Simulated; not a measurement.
input.yaml

```yaml
crystal:
  lattice:
    - [-1.7561578124, 1.7561578124, 1.7561578124]
    - [1.7561578124, -1.7561578124, 1.7561578124]
    - [1.7561578124, 1.7561578124, -1.7561578124]
  atoms:
    - { symbol: Mg, position: [0.0, 0.0, 0.0] }
hamiltonian:
  xc: revpbe
  pseudopotentials:
    kind: paw
    paw:
      Mg: "pseudopotentials/Mg.paw"
basis:
  ecutwfc: 420
  fft_grid_basis: typed
kpoints:
  mp_grid: { grid: [14, 14, 14], shift: [0, 0, 0] }
magnetization:
  spin_polarized: false
scf:
  occupations: { method: fermi_dirac, width: 0.1 }
  lower_state_search: "off"
output:
  stress: true
```

Output

```
Engine: dft, aarch64-unknown-linux-gnu
Pseudopotentials: kind: paw
Pseudopotential: Mg, paw, valence charge 10, recommended cutoff 420 eV (normal) 
Functional definition: revPBE
  parameter kappa = 1.245
  parameter beta = 0.06672455060314922
  exchange = pbe_x(kappa = kappa, mu = beta*pi^2/3)
  correlation = pbe_c(beta = beta)
Crystal: 1 atoms, lattice volume = 21.665 Å³
Basis set: ecut = 420 eV, 429 PW (Γ)
Bands: 9, of which v1, the nominal top of the filled ones, is band 5 counted from 1 (4 counted from 0)
Symmetry: 48 space group operations
Space group: Im-3m (ITA 229), of the structure as read, at distance tolerance 2.8e-5 Å
k-points: 104 of 2744
Non-local potential: Mg, projectors of the file, l = 0: 3, l = 1: 2, l = 2: 1
PAW form: soft (Blöchl's): semilocal exchange-correlation on the pseudo side does not see the compensation charge
PAW frozen core: Mg, regenerated for the run's functional, and the local potential with it (the file was generated under x = pbe(κ = 0.804, μ = 0.2195149727645171), c = pbe(β = 0.06672455060314922))
PAW one-centre angular grid: Mg, 110 points (default); XC on 64 Gauss nodes
Initial density: superposition of atomic densities (neutral atoms: chi_scale 0, normalization atom), corrected by the library's trained network
Initial wavefunctions: pseudopotential atomic-orbital guess
Functional: x = revpbe(κ = 1.245, μ = 0.2195149727645171), c = pbe(β = 0.06672455060314922)
SCF iter   1: F=—  HF=-1925.802607 eV  |F-HF|=—  |Δ(HF+E_count)|=         —  Δρ=2.18e-3  dr2=3.64e-4  ethr=1.77e-3  ⟨swp⟩=5.3  Hψ=6521  notcnv=0
SCF iter   2: F=—  HF=-1925.802414 eV  |F-HF|=—  |Δ(HF+E_count)|=   1.93e-4  Δρ=6.84e-4  dr2=5.71e-5  ethr=3.64e-6  ⟨swp⟩=2.0  Hψ=2251  notcnv=0
SCF iter   3: F=—  HF=-1925.802428 eV  |F-HF|=—  |Δ(HF+E_count)|=   1.45e-5  Δρ=1.46e-4  dr2=3.66e-6  ethr=5.71e-7  ⟨swp⟩=2.4  Hψ=1453  notcnv=0
iter 4 did not close the SCF: its close was put off for the readings that it lacked (scf_convergence_deferred on its scf_iter line)
SCF iter   4: F=-1925.802431 eV  HF=-1925.802431 eV  |F-HF|=2.65e-9  |Δ(HF+E_count)|=   2.44e-6  Δρ=7.22e-6  dr2=2.16e-9  ethr=3.66e-8  ⟨swp⟩=2.1  Hψ=1456  notcnv=0
iter 5 did not close the SCF: its close was put off for the readings that it lacked (scf_convergence_deferred on its scf_iter line)
SCF iter   5: F=-1925.802431 eV  HF=-1925.802431 eV  |F-HF|=2.05e-11  |Δ(HF+E_count)|=  6.24e-10  Δρ=6.56e-7  dr2=3.82e-11  ethr=2.16e-11  ⟨swp⟩=2.0  Hψ=1477  notcnv=0
SCF iter   6: F=-1925.802431 eV  HF=-1925.802431 eV  |F-HF|=6.82e-13  |Δ(HF+E_count)|=  4.55e-12  Δρ=4.00e-8  dr2=1.03e-13  ethr=1.00e-12  ⟨swp⟩=1.0  Hψ=2807  notcnv=0
SCF 1 converged in 6 iterations: F = -1925.802431 eV  dr2 = 1.03e-13
SCF converged after 6 iterations
Free energy (F): -1925.802431 eV
Harris-Foulkes:  -1925.802431 eV  (|F-HF|=6.82e-13)
Internal energy: -1925.789553 eV  (E = F + TS)
E sigma→0 (E₀):  -1925.795992 eV
Entropy (-TS):   -0.012878 eV (-12.878 meV/atom)
Fermi energy:    6.298616 eV
--- Per-component energies (eV) ---
  E_band       = -351.554804
  E_kinetic    = 75.043972
  E_local      = -1597.110778  (includes V_loc(G=0)·N_el)
  E_nonlocal   = 95.673651
  E_hartree    = 569.457280
  E_xc         = -28.668611
  E_vxc        = -36.889142  (∫ρ·V_xc dr)
  E_paw        = -294.167805  (= ΣΔE_a)
  E_vpaw       = -27.187051  (= ΣTr[D̂ρ^β])
  E_aug_tail   = -0.000004  (compensation charges beyond the density's cutoff)
  E_ewald      = -745.998895
  E_core_change = -0.018363  (= ΣΔE_core)
  E_smearing   = -0.012878  (= −TS)
  E_closure    = 0.000000  (closes the sum)
  Σ components = -1925.802431   (vs F -1925.802431, Δ=0.00e0)
--- Stress (GPa, compression-positive) ---
        3.345310       0.000000       0.000000
       -0.000000       3.345310      -0.000000
       -0.000000      -0.000000       3.345310
  P = ⅓ Tr σ = 3.3453 GPa (33.453 kbar)
```

Command:

```sh
dft run input.yaml --threads 2 --pin off --max-ram 5120MiB --backend cpu --events-out ev --progress --plain --runs-dir out
```

On 2 threads of Arm Neoverse V1 (shared host) this took about 0.78 s of wall time and 1.4 s of CPU time.
